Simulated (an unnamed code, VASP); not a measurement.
# LiCl in two plane-wave programs, part 2 of 3

One calculation is typed for both programs; each brings its own data sets. How far apart do they land? The cell is taken from a series of runs on this material, whose earlier steps may have relaxed, scaled, displaced or heated it; both programs get it as it stands.

VASP 6.6.1 and the unnamed code.

So far: Set-up; the unnamed code: zone-centre phonons, LDA.

### 3. VASP: zone-centre phonons, LDA

Level of this step: LDA; plane waves and PAW (Cl, Li_sv) (VASP).

The same cell, functional (in two slightly different forms) and mesh now go to VASP, with its own data sets.

Lines of VASP's logs that name or quote its potential files are left out.

Input file INCAR:

```
SYSTEM = LiCl
PREC = Accurate
ENCUT = 750
EDIFF = 1E-08
NELM = 120
ISMEAR = 0
SIGMA = 0.01
LREAL = .FALSE.
ALGO = Normal
GGA = PW92
NBANDS = 16
LORBIT = 11
LWAVE = .FALSE.
LCHARG = .FALSE.
ISIF = 2
IBRION = 8
LEPSILON = .TRUE.
LASPH = .TRUE.
GGA_COMPAT = .FALSE.
EFERMI = MIDGAP
NELMDL = -8
KPAR = 2
```

Input file POSCAR:

```
LiCl
1.0
    2.4113272058      2.4113272058      0.0000000000
   -2.4113272058      2.4113272058      0.0000000000
    0.0000000000      0.0000000000     28.9400306800
Cl Li
2 2
Direct
    0.5000000000      0.5000000000      0.2230463479
    0.0000000000      0.0000000000      0.3149627569
    0.0000000000      0.0000000000      0.2319956237
    0.5000000000      0.5000000000      0.3060134811
```

Input file KPOINTS:

```
Automatic mesh
0
Gamma
8 8 1
0 0 0
```

The projector-augmented-wave data sets are Cl and Li_sv (LDA family, release 64).

The run is started by

```console
$ mpirun -np 2 vasp_std
```

The log of the run:

```text
[banner, memory and clock lines left out]
running    2 mpi-ranks, on    1 nodes
 distrk:  each k-point on    1 cores,    2 groups
 distr:  one band on    1 cores,    1 groups

 POSCAR found type information on POSCAR ClLi
 POSCAR found :  2 types and       4 ions
|                                                                             |
|               ----> ADVICE to this user running VASP <----                  |
|                                                                             |
|     You enforced a specific xc type in the INCAR file but a different       |
|     [... a line on the potential file left out ...]
|     I HOPE YOU KNOW WHAT YOU ARE DOING!                                     |
|                                                                             |

 LDA part: xc-table for (Slater(with rela. corr.)+PW92), standard interpolation
 POSCAR, INCAR and KPOINTS ok, starting setup
 FFT: planning ... GRIDC
 FFT: planning ... GRID_SOFT
 FFT: planning ... GRID
 WAVECAR not read
 entering main loop
       N       E                     dE             d eps       ncg     rms          rms(c)
DAV:   1     0.201990053271E+03    0.20199E+03   -0.86661E+03   488   0.120E+03
DAV:   2     0.238291694565E+02   -0.17816E+03   -0.16840E+03   736   0.219E+02
DAV:   3    -0.117729278844E+02   -0.35602E+02   -0.35496E+02   528   0.103E+02
DAV:   4    -0.162661241235E+02   -0.44932E+01   -0.44778E+01   960   0.337E+01
DAV:   5    -0.164209114011E+02   -0.15479E+00   -0.15474E+00   664   0.830E+00
DAV:   6    -0.164303187096E+02   -0.94073E-02   -0.94068E-02   840   0.175E+00
DAV:   7    -0.164305069140E+02   -0.18820E-03   -0.18820E-03   752   0.263E-01
DAV:   8    -0.164305138395E+02   -0.69255E-05   -0.69253E-05   848   0.375E-02    0.411E+00
DAV:   9    -0.160203580680E+02    0.41016E+00   -0.61410E-01   656   0.386E+00    0.253E+00
DAV:  10    -0.158921061406E+02    0.12825E+00   -0.32741E-01   696   0.279E+00    0.134E+00
DAV:  11    -0.158549609978E+02    0.37145E-01   -0.43062E-02   768   0.119E+00    0.269E-01
DAV:  12    -0.158535281431E+02    0.14329E-02   -0.19012E-03   712   0.289E-01    0.165E-01
DAV:  13    -0.158451135612E+02    0.84146E-02   -0.77140E-03   704   0.413E-01    0.139E-01
DAV:  14    -0.158448241573E+02    0.28940E-03   -0.82032E-04   720   0.145E-01    0.148E-01
[...]
DAV:  22    -0.158486515208E+02   -0.34153E-04   -0.16463E-06   608   0.470E-03    0.340E-03
DAV:  23    -0.158486594589E+02   -0.79381E-05   -0.50490E-08   608   0.138E-03    0.127E-03
DAV:  24    -0.158486675505E+02   -0.80915E-05   -0.11284E-07   600   0.154E-03    0.906E-04
DAV:  25    -0.158486693880E+02   -0.18375E-05   -0.18427E-08   576   0.865E-04    0.225E-04
DAV:  26    -0.158486699295E+02   -0.54147E-06   -0.58828E-10   520   0.356E-04    0.161E-04
DAV:  27    -0.158486700509E+02   -0.12144E-06    0.21162E-09   520   0.220E-04    0.650E-05
DAV:  28    -0.158486701139E+02   -0.62951E-07    0.26396E-09   536   0.144E-04    0.226E-05
DAV:  29    -0.158486701228E+02   -0.89240E-08    0.31791E-09   504   0.754E-05
   1 F= -.15848670E+02 E0= -.15848670E+02  d E =0.000000E+00
 Linear response reoptimize wavefunctions to high precision
DAV:   1    -0.158486701243E+02   -0.14811E-08    0.33013E-09   584   0.405E-05
DAV:   2    -0.158486701244E+02   -0.76398E-10    0.33464E-09   504   0.211E-05
DAV:   3    -0.158486701243E+02    0.61846E-10    0.33543E-09   576   0.137E-05
 Linear response G [H, r] |phi>, progress :
  Direction:   1
       N       E                     dE             d eps       ncg     rms
RMM:   1    -0.484889244894E+02   -0.48489E+02    0.10416E+03   671   0.303E+02
RMM:   2    -0.641559096037E+02   -0.15667E+02   -0.65521E+01   987   0.394E+01
RMM:   3    -0.663435903398E+02   -0.21877E+01   -0.74042E+00  1117   0.135E+01
RMM:   4    -0.666000394563E+02   -0.25645E+00   -0.69685E-01  1170   0.576E+00
RMM:   5    -0.666499624065E+02   -0.49923E-01    0.77645E-01  1164   0.205E+00
RMM:   6    -0.667473856135E+02   -0.97423E-01    0.29691E-01  1205   0.102E+00
RMM:   7    -0.667646357148E+02   -0.17250E-01    0.46991E-01  1197   0.506E-01
RMM:   8    -0.667907196633E+02   -0.26084E-01    0.16014E+00  1242   0.296E-01
[...]
RMM:  20    -0.150371064309E+00    0.21981E-04   -0.76883E-04  1261   0.524E-04    0.498E-05
RMM:  21    -0.150353129730E+00    0.17935E-04   -0.59498E-04  1063   0.337E-04    0.487E-05
RMM:  22    -0.150340116324E+00    0.13013E-04   -0.47043E-04   932   0.248E-04    0.430E-05
RMM:  23    -0.150329313462E+00    0.10803E-04   -0.36514E-04  1018   0.217E-04    0.157E-05
RMM:  24    -0.150321715688E+00    0.75978E-05   -0.29089E-04   735   0.147E-04    0.728E-06
 change of polarisation eV/A/(eV/A) component  3 :    -0.000    -0.000     0.282
 dielectric tensor                  component  3 :    -0.000    -0.000     1.152
 Linear response DOF=           4
 Linear response progress:
  Degree of freedom:   1/  4
       N       E                     dE             d eps       ncg     rms          rms(c)
RMM:   1    -0.183962911389E+00   -0.18396E+00    0.56441E-03  1549   0.247E+00
RMM:   2    -0.184650539457E+00   -0.68763E-03   -0.45852E-03  1369   0.412E-01    0.686E-02
RMM:   3    -0.185380134547E+00   -0.72960E-03   -0.11490E-03  1435   0.149E-01    0.390E-02
[...]
RMM:   4    -0.238812817933E+00   -0.18973E-03   -0.29734E-04  1155   0.723E-02    0.185E-02
RMM:   5    -0.238749867452E+00    0.62950E-04   -0.60200E-05  1224   0.299E-02    0.174E-02
RMM:   6    -0.238695255307E+00    0.54612E-04   -0.14113E-05  1178   0.145E-02    0.799E-03
RMM:   7    -0.238650121326E+00    0.45134E-04   -0.18410E-05  1093   0.144E-02    0.195E-03
RMM:   8    -0.238644188354E+00    0.59330E-05   -0.13688E-05  1209   0.526E-03    0.137E-03
RMM:   9    -0.238610774190E+00    0.33414E-04    0.25343E-05  1095   0.464E-03    0.481E-04
RMM:  10    -0.238604550005E+00    0.62242E-05    0.66685E-06  1211   0.224E-03    0.363E-04
RMM:  11    -0.238599345373E+00    0.52046E-05    0.36027E-07  1158   0.176E-03    0.247E-04
RMM:  12    -0.238599596637E+00   -0.25126E-06    0.18903E-06  1278   0.820E-04    0.155E-04
RMM:  13    -0.238598600978E+00    0.99566E-06   -0.93553E-07  1167   0.798E-04    0.903E-05
RMM:  14    -0.238598149717E+00    0.45126E-06    0.25879E-06  1217   0.489E-04    0.566E-05
[...]
RMM:  21    -0.238597264032E+00    0.38294E-07   -0.68778E-07  1161   0.623E-05    0.198E-06
RMM:  22    -0.238597225884E+00    0.38148E-07   -0.76985E-07  1250   0.509E-05    0.140E-06
RMM:  23    -0.238597202146E+00    0.23738E-07   -0.54913E-07  1221   0.456E-05    0.704E-07
RMM:  24    -0.238597185708E+00    0.16439E-07   -0.42544E-07  1170   0.433E-05    0.656E-07
RMM:  25    -0.238597176503E+00    0.92052E-08   -0.28773E-07  1158   0.412E-05    0.396E-07
RMM:  26    -0.238597165780E+00    0.10723E-07   -0.19408E-07  1144   0.394E-05    0.273E-07
RMM:  27    -0.238597159288E+00    0.64926E-08   -0.11025E-07  1024   0.384E-05    0.239E-07
RMM:  28    -0.238597152007E+00    0.72801E-08   -0.40163E-08   984   0.378E-05    0.169E-07
 first order change of Fermi-energy   0.59197E+00
 force on displaced ion       1 direction 3 :  -0.000  -0.000  -3.340
 Born effective charge ion    1 direction 3 :   0.000   0.000  -0.362
 Linear response progress:
  Degree of freedom:   3/  4
       N       E                     dE             d eps       ncg     rms          rms(c)
RMM:   1    -0.163946100797E+00   -0.16395E+00    0.22780E+00   817   0.176E+01
RMM:   2    -0.167393348517E+00   -0.34472E-02   -0.21755E-02  1342   0.101E+00    0.993E-02
RMM:   3    -0.167615795702E+00   -0.22245E-03   -0.46772E-03  1579   0.421E-01    0.488E-02
RMM:   4    -0.167543852277E+00    0.71943E-04   -0.10025E-03  1596   0.214E-01    0.100E-02
RMM:   5    -0.167563225734E+00   -0.19373E-04   -0.24199E-04  1650   0.831E-02    0.333E-03
RMM:   6    -0.167595167231E+00   -0.31941E-04   -0.16349E-04  1681   0.559E-02    0.229E-03
RMM:   7    -0.167634199868E+00   -0.39033E-04   -0.12217E-04  1649   0.392E-02    0.465E-04
RMM:   8    -0.167646682673E+00   -0.12483E-04   -0.10395E-04  1760   0.303E-02    0.623E-04
RMM:   9    -0.167647774381E+00   -0.10917E-05   -0.95985E-05  1761   0.245E-02    0.958E-04
RMM:  10    -0.167651374165E+00   -0.35998E-05   -0.65414E-05  1699   0.210E-02    0.625E-04
RMM:  11    -0.167658622305E+00   -0.72481E-05   -0.67024E-05  1677   0.188E-02    0.376E-04
RMM:  12    -0.167660862865E+00   -0.22406E-05   -0.52407E-05  1757   0.169E-02    0.409E-04
RMM:  13    -0.167661986287E+00   -0.11234E-05   -0.48105E-05  1743   0.153E-02    0.562E-04
RMM:  14    -0.167662550006E+00   -0.56372E-06   -0.37022E-05  1692   0.136E-02    0.718E-04
RMM:  15    -0.167663431546E+00   -0.88154E-06   -0.29916E-05  1747   0.122E-02    0.759E-04
RMM:  16    -0.167663114779E+00    0.31677E-06   -0.24109E-05  1638   0.113E-02    0.819E-04
RMM:  17    -0.167663996477E+00   -0.88170E-06   -0.25210E-05  1690   0.105E-02    0.838E-04
 first order change of Fermi-energy  -0.42468E-04
 force on displaced ion       3 direction 1 :  -1.824   0.000   0.000
 Born effective charge ion    3 direction 1 :   1.192   0.000  -0.000
 Linear response progress:
  Degree of freedom:   4/  4
       N       E                     dE             d eps       ncg     rms          rms(c)
RMM:   1    -0.168589878466E+00   -0.16859E+00    0.12618E+00   741   0.140E+01
RMM:   2    -0.173382529817E+00   -0.47927E-02   -0.21429E-02   961   0.973E-01    0.103E-01
RMM:   3    -0.173529897149E+00   -0.14737E-03   -0.47648E-03  1107   0.416E-01    0.498E-02
RMM:   4    -0.173419082716E+00    0.11081E-03   -0.10585E-03  1190   0.208E-01    0.142E-02
RMM:   5    -0.173415309721E+00    0.37730E-05   -0.29734E-04  1214   0.728E-02    0.595E-03
RMM:   6    -0.173432489060E+00   -0.17179E-04   -0.17253E-04  1207   0.441E-02    0.375E-03
RMM:   7    -0.173462817542E+00   -0.30328E-04   -0.18019E-04  1189   0.330E-02    0.149E-03
RMM:   8    -0.173467075710E+00   -0.42582E-05   -0.13532E-04  1204   0.262E-02    0.694E-04
RMM:   9    -0.173466992127E+00    0.83583E-07   -0.13127E-04  1193   0.224E-02    0.410E-04
RMM:  10    -0.173466507616E+00    0.48451E-06   -0.93498E-05  1186   0.202E-02    0.276E-04
RMM:  11    -0.173468348575E+00   -0.18410E-05   -0.13685E-04  1153   0.184E-02    0.195E-04
RMM:  12    -0.173472541924E+00   -0.41933E-05   -0.15833E-04  1185   0.169E-02    0.115E-04
RMM:  13    -0.173475086867E+00   -0.25449E-05   -0.12984E-04  1222   0.155E-02    0.119E-04
RMM:  14    -0.173478320638E+00   -0.32338E-05   -0.11012E-04  1176   0.144E-02    0.127E-04
RMM:  15    -0.173480810536E+00   -0.24899E-05   -0.83722E-05  1250   0.132E-02    0.282E-04
RMM:  16    -0.173484288549E+00   -0.34780E-05   -0.74561E-05  1115   0.120E-02    0.391E-04
RMM:  17    -0.173485780166E+00   -0.14916E-05   -0.59359E-05  1187   0.109E-02    0.480E-04
RMM:  18    -0.173486683020E+00   -0.90285E-06   -0.51673E-05  1241   0.999E-03    0.601E-04
RMM:  19    -0.173487218171E+00   -0.53515E-06   -0.45297E-05  1130   0.917E-03    0.724E-04
RMM:  20    -0.173487426750E+00   -0.20858E-06   -0.32244E-05  1186   0.835E-03    0.844E-04
RMM:  21    -0.173487954169E+00   -0.52742E-06   -0.20702E-05  1160   0.759E-03    0.951E-04
RMM:  22    -0.173488949362E+00   -0.99519E-06   -0.19129E-05  1238   0.688E-03    0.984E-04
RMM:  23    -0.173489657029E+00   -0.70767E-06   -0.16575E-05  1137   0.626E-03    0.107E-03
RMM:  24    -0.173490106605E+00   -0.44958E-06   -0.14180E-05  1189   0.574E-03    0.109E-03
 first order change of Fermi-energy  -0.30196E+00
 force on displaced ion       3 direction 3 :   0.000  -0.000  -2.560
 Born effective charge ion    3 direction 3 :   0.000   0.000   0.364
 Born effective charges drift removed
 Linear response finished
```

(Part 2 of 3 ends here.)

[Lines on the potential files, build, host, timing and source positions are cut from VASP's logs without a mark.]

[Logs are printed without paths, hosts, clocks, repeated set-up lines and the standing remarks that a program may print on its own settings, such as how far it seeks lower states.]

[Hosts, paths, dates, database ids (printed as entryN), source tags and the programs' standing remarks are cut or masked in the printed files.]

[VASP runs that did not converge can be left out without a line of their own.]
